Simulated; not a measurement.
# GaN with Fe replacing Ga — gradients and hyperfine constants around a point defect

Defect: Fe replacing Ga, neutral cell, 32 atoms; a supercell of GaN (wurtzite type, P6_3mc) built from a structure deposited in the COD, with the ions relaxed around the defect (PBE).

Space group P3m1 (No. 156); a = 6.3600, c = 10.3320 Å, γ = 120.00°.

| site | Wyckoff | site symmetry | x | y | z |
| --- | --- | --- | --- | --- | --- |
| Fe | 1a | 3m. | 0.0000 | 0.0000 | 0.0002 |
| Ga2 | 1a | 3m. | 0.0000 | 0.0000 | 0.4993 |
| Ga3 | 3d | .m. | 0.9996 | 0.4998 | 0.9998 |
| Ga4 | 3d | .m. | 0.9999 | 0.5000 | 0.4997 |
| Ga9 | 3d | .m. | 0.1669 | 0.8331 | 0.2497 |
| Ga10 | 3d | .m. | 0.1667 | 0.8334 | 0.7497 |
| Ga15 | 1c | 3m. | 0.6667 | 0.3333 | 0.2497 |
| Ga16 | 1c | 3m. | 0.6667 | 0.3334 | 0.7497 |
| N17 | 1a | 3m. | 0.0000 | 0.0000 | 0.1891 |
| N18 | 1a | 3m. | 0.0000 | 0.0000 | 0.6878 |
| N19 | 3d | .m. | 0.0000 | 0.5000 | 0.1882 |
| N20 | 3d | .m. | 0.9998 | 0.4999 | 0.6882 |
| N25 | 3d | .m. | 0.1668 | 0.8332 | 0.4383 |
| N26 | 3d | .m. | 0.1673 | 0.8327 | 0.9379 |
| N31 | 1c | 3m. | 0.6667 | 0.3333 | 0.4382 |
| N32 | 1c | 3m. | 0.6667 | 0.3333 | 0.9381 |

One atom of each set is listed.

All values are calculated (DFT, r2SCAN, plane waves and PAW, scalar-relativistic, collinear spin, 500 eV cutoff, Γ-centred 4×4×2 k-points, Fermi–Dirac smearing 0.01 eV), not measured. Start moments as typed (μB): 5 on each Fe, none on the rest. The program fits them to the shells of the files, so those used differ somewhat.

Conventions: |V_zz| ≥ |V_yy| ≥ |V_xx|, η = (V_xx − V_yy)/V_zz, C_Q = eQV_zz/h.

Moments used: Q(14N) = 20.44 mb; Q(69Ga) = 171.0 mb. A dash for C_Q marks nuclei without such a moment.

A_iso = (2μ₀/3) g_e μB g_N μN ρ_s(0)/(2S h), the Fermi-contact part, from the all-electron spin density at the nucleus; none is given for heavy atoms that carry spin.

The last gradient column comes from a run on the pure host: its own cell of 4 atoms at the same lattice, r2SCAN, 12×12×7 k-points, ions relaxed with PBE. Small differences can come from the two k-meshes.

Problem. List the sites by distance from the defect with their parameters.

Solution. The cell carries 5 unpaired electrons (S = 5/2).

```
site  atoms alike  distance (Å)  to the next image (Å)  V_zz (10²¹ V/m²)     η  C_Q (MHz)  V_zz (η) in the pure host  m (μB)  A_iso (MHz)
  Fe            1          0.00                   6.36              0.26  0.00          –             Ga 0.45 (0.00)    3.60  -9.4 (57Fe)
 N17            1          1.95                   6.65             -1.58  0.00     -0.782               0.038 (0.00)    0.14    6.1 (14N)
 N26            3          1.95                   4.89             -1.62  0.00     -0.800               0.038 (0.00)    0.15    7.0 (14N)
 Ga9            3          3.17                   5.50              0.59  0.45       2.43                0.45 (0.00)    0.00   6.9 (69Ga)
Ga10            3          3.17                   5.50              0.77  0.28       3.18                0.45 (0.00)    0.00   8.0 (69Ga)
 Ga3            3          3.18                   3.18             -0.63  0.26      -2.62                0.45 (0.00)    0.01  18.1 (69Ga)
 N18            1          3.23                   7.10            -0.010  0.06     -0.005               0.038 (0.00)    0.00   -0.1 (14N)
 N19            3          3.73                   3.73             0.025  0.96      0.012               0.038 (0.00)    0.00    0.0 (14N)
 N32            1          3.73                   3.73             0.007  0.07      0.004               0.038 (0.00)    0.00   -0.1 (14N)
 N31            1          5.83                   5.83             0.065  0.02      0.032               0.038 (0.00)    0.00    0.2 (14N)
 Ga4            3          6.06                   6.06              0.44  0.04       1.83                0.45 (0.00)    0.00   1.2 (69Ga)
```

The nearest sites are listed, then the nearest (where missing) and the farthest of each element: 11 of 16 sites, with |V_zz| up to 0.48 on the others.

Against the pure host, among the host's own atoms, the gradient tensor moves most on N17 at 1.95 Å, by 1.62 along its most changed direction (V_zz from 0.038 to -1.58); on Ga4, the farthest listed (6.06 Å), it moves by 0.02. On Ga3 the largest value lies along another axis than in the host, so the two V_zz can't be compared directly.

The impurity has 4 N at 1.95 Å. Its isomer shift, from the density at the nucleus and a line fitted to measured compounds (rms miss 0.08 mm/s), is 0.06 mm/s against α-Fe, with ΔE_Q = 0.04 mm/s.

The defect repeats with the cell of 32 atoms, so it feels its images. Ga3, N19, N32, N31 and Ga4 lie about as near to a second image as to the first, so V_zz and η there (zeros too) aren't those beside a lone defect. The program didn't check the stability of this electronic state in full, so a lower one may lie near. With these PAW files V_zz is typically within 2 to 3 % of all-electron values, but misses above 10 % occur on Fe. Semilocal functionals spread defect spins too far and underestimate core polarisation. Measured constants also hold orbital terms, which on transition-metal ions can be as large as the contact part and opposite in sign. On Fe A_iso is a small difference of large parts, and can be wrong severalfold and even in sign.

The run took 4.8 min of wall time (18 min of CPU time) and 3.9 GiB at its peak, on 4 threads of Arm Neoverse V2 (aarch64; 8 cores open to the job, memory cap 10.0 GiB, no GPU), a shared host with a load of 0.4 a core.
